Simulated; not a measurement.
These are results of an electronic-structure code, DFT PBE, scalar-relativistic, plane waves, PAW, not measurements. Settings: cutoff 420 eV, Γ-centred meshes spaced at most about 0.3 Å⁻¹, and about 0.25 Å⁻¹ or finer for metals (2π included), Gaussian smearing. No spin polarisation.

Temperature and zero-point effects are left out.

Task: Order these relaxed structures of Tl2Cu2GeTe by energy, lowest first, with the energy over the lowest of them.
A.

```cif
data_structure
_symmetry_space_group_name_H-M 'Pmm2'
_symmetry_Int_Tables_number 25
_cell_length_a 4.1282
_cell_length_b 4.7656
_cell_length_c 7.7256
_cell_angle_alpha 90.000
_cell_angle_beta 90.000
_cell_angle_gamma 90.000
_cell_volume 151.99
loop_
_atom_site_label
_atom_site_type_symbol
_atom_site_symmetry_multiplicity
_atom_site_Wyckoff_symbol
_atom_site_fract_x
_atom_site_fract_y
_atom_site_fract_z
_atom_site_occupancy
Tl1 Tl 1 a 0.00000 0.00000 0.02116 1
Tl2 Tl 1 c 0.50000 0.00000 0.47018 1
Cu1 Cu 1 d 0.50000 0.50000 0.85592 1
Cu2 Cu 1 b 0.00000 0.50000 0.32777 1
Ge1 Ge 1 d 0.50000 0.50000 0.16131 1
Te1 Te 1 b 0.00000 0.50000 0.66366 1
```

B.

```cif
data_structure
_symmetry_space_group_name_H-M 'P4mm'
_symmetry_Int_Tables_number 99
_cell_length_a 4.4464
_cell_length_b 4.4464
_cell_length_c 7.8611
_cell_angle_alpha 90.000
_cell_angle_beta 90.000
_cell_angle_gamma 90.000
_cell_volume 155.42
loop_
_atom_site_label
_atom_site_type_symbol
_atom_site_symmetry_multiplicity
_atom_site_Wyckoff_symbol
_atom_site_fract_x
_atom_site_fract_y
_atom_site_fract_z
_atom_site_occupancy
Tl1 Tl 2 c 0.50000 0.00000 0.77341 1
Cu1 Cu 2 c 0.50000 0.00000 0.34915 1
Ge1 Ge 1 b 0.50000 0.50000 0.48615 1
Te1 Te 1 a 0.00000 0.00000 0.16825 1
```

Result: A (0 meV/atom), B (53 meV/atom). Forms: A Pmm2; B P4mm. Counting Ge or Te atoms around Cu and Tl (for each partner element, those within 1.25 times its shortest distance or 1.15 times the sum of covalent radii, where it is the nearest in units of that sum or under 1.3; the shortest distance is added where it exceeds 1.18 times the sum of covalent radii; a slash parts the counts of unlike sites): A has Tl 6 from 3.3 Å/6 from 3.4 Å, Cu 3; B has Tl 2 from 3.2 Å, Cu 4. Both come from invented guesses. The lowest form computed isn't among them: it has space group P-3m1 (No. 164), 26.3 Å³/atom and lies 64 meV/atom below the best shown. Even the lowest of the cells shown lies +0.08 eV/atom against the elements.

No dispersion correction is applied, so the spacing and binding between layers, chains or molecules are poorly described (P4mm), and this can change margins and order among such cells. These runs have no spin–orbit coupling, which can matter for Te and Tl. Cells relaxed within their symmetry can be saddle points. Some types were kept out of the candidates beforehand, so the set may lack a known form.
